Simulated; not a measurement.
input.yaml

```yaml
crystal:
  lattice:
    - [3.9534579885, 0.0, 0.0]
    - [-1.9767289943, 3.4237950508, 0.0]
    - [0.0, 0.0, 5.1205317866]
  atoms:
    - { symbol: Se, position: [0.2543546533, 1.0, 0.3333333333] }
    - { symbol: Se, position: [1.0, 0.2543546533, 0.6666666667] }
    - { symbol: Se, position: [0.7456453467, 0.7456453467, 1.0] }
hamiltonian:
  xc: lda
  pseudopotentials:
    kind: paw
    paw:
      Se: "pseudopotentials/Se.paw"
basis:
  ecutwfc: 500
  fft_grid_basis: typed
kpoints:
  mp_grid: { grid: [9, 9, 6], shift: [0, 0, 0] }
magnetization:
  spin_polarized: false
scf:
  occupations: { method: fermi_dirac, width: 0.05 }
  lower_state_search: "off"
output:
  stress: true
```

Output

```
Warning: the record states the generating functional pbe (its physics header spells it `PBE`), which answers neither for hamiltonian.xc's functional nor for the lda family's — results may be inconsistent (PPs are generated against a specific XC)
Engine: dft, x86_64-unknown-linux-gnu
Pseudopotentials: kind: paw
Pseudopotential: Se, paw, valence charge 16, recommended cutoff 420 eV (normal) 
Functional definition: SPW92
  exchange = slater_x
  correlation = pw_c
Crystal: 3 atoms, lattice volume = 69.311 Å³
Basis set: ecut = 500 eV, 1753 PW (Γ)
Bands: 28, of which v1, the nominal top of the filled ones, is band 24 counted from 1 (23 counted from 0)
Symmetry: 6 space group operations
Space group: P3121 (ITA 152), of the structure as read, at distance tolerance 4.1e-5 Å
k-points: 62 of 486 (time reversal used)
Non-local potential: Se, projectors of the file, l = 0: 2, l = 1: 2, l = 2: 3, l = 3: 1
PAW form: soft (Blöchl's): semilocal exchange-correlation on the pseudo side does not see the compensation charge
PAW frozen core: Se, regenerated for the run's functional, and the local potential with it (the file was generated under x = pbe(κ = 0.804, μ = 0.2195149727645171), c = pbe(β = 0.06672455060314922))
PAW one-centre angular grid: Se, 590 points (default); XC on 64 Gauss nodes
Initial density: superposition of atomic densities (neutral atoms: chi_scale 0, normalization atom), corrected by the library's trained network
Initial wavefunctions: pseudopotential atomic-orbital guess
Functional: x = slater, c = lda
SCF iter   1: F=—  HF=-16149.782931 eV  |F-HF|=—  |Δ(HF+E_count)|=         —  Δρ=5.56e-3  dr2=1.00e-2  ethr=1.77e-3  ⟨swp⟩=5.8  Hψ=7228  notcnv=0
SCF iter   2: F=—  HF=-16149.780227 eV  |F-HF|=—  |Δ(HF+E_count)|=   2.70e-3  Δρ=3.03e-3  dr2=3.33e-3  ethr=2.09e-5  ⟨swp⟩=1.1  Hψ=2247  notcnv=0
SCF iter   3: F=—  HF=-16149.779330 eV  |F-HF|=—  |Δ(HF+E_count)|=   8.96e-4  Δρ=2.49e-4  dr2=3.73e-5  ethr=6.94e-6  ⟨swp⟩=2.0  Hψ=2294  notcnv=0
SCF iter   4: F=—  HF=-16149.779301 eV  |F-HF|=—  |Δ(HF+E_count)|=   2.92e-5  Δρ=1.34e-4  dr2=9.28e-6  ethr=7.78e-8  ⟨swp⟩=2.0  Hψ=3224  notcnv=0
SCF iter   5: F=—  HF=-16149.779302 eV  |F-HF|=—  |Δ(HF+E_count)|=   1.15e-6  Δρ=2.65e-5  dr2=6.13e-7  ethr=1.93e-8  ⟨swp⟩=2.3  Hψ=3243  notcnv=0
SCF iter   6: F=-16149.779302 eV  HF=-16149.779302 eV  |F-HF|=6.90e-9  |Δ(HF+E_count)|=   2.11e-7  Δρ=5.57e-6  dr2=2.71e-8  ethr=2.08e-10  ⟨swp⟩=4.0  Hψ=5472  notcnv=0
SCF 1 converged in 6 iterations: F = -16149.779302 eV  dr2 = 2.71e-8
SCF converged after 6 iterations
Free energy (F): -16149.779302 eV
Harris-Foulkes:  -16149.779302 eV  (|F-HF|=6.90e-9)
Internal energy: -16149.779024 eV  (E = F + TS)
E sigma→0 (E₀):  -16149.779163 eV
Entropy (-TS):   -0.000279 eV (-0.093 meV/atom)
Fermi energy:    9.219542 eV
--- Per-component energies (eV) ---
  E_band       = -1142.447915
  E_kinetic    = 354.291487
  E_local      = -6998.793018  (includes V_loc(G=0)·N_el)
  E_nonlocal   = -1762.770180
  E_hartree    = 3462.003270
  E_xc         = -310.142319
  E_vxc        = -294.533110  (∫ρ·V_xc dr)
  E_paw        = -5483.271205  (= ΣΔE_a)
  E_vpaw       = 635.342560  (= ΣTr[D̂ρ^β])
  E_aug_tail   = -0.000656  (compensation charges beyond the density's cutoff)
  E_ewald      = -5417.748491
  E_core_change = 6.652087  (= ΣΔE_core)
  E_smearing   = -0.000279  (= −TS)
  E_closure    = 0.000000  (closes the sum)
  Σ components = -16149.779302   (vs F -16149.779302, Δ=0.00e0)
--- Stress (GPa, compression-positive) ---
       -0.039815       0.000000      -0.000000
        0.000000      -0.039815      -0.000000
       -0.000000      -0.000000      -0.048991
  P = ⅓ Tr σ = -0.0429 GPa (-0.429 kbar)
```

Command:

```sh
dft run input.yaml --threads 2 --pin off --max-ram 5120MiB --backend cpu --events-out ev --progress --plain --runs-dir out
```

On 2 threads of Intel(R) Xeon(R) Platinum 8488C (Sapphire Rapids) (shared host) this took about 3.1 s of wall time and 5.9 s of CPU time, with 0.44 GiB at the peak.
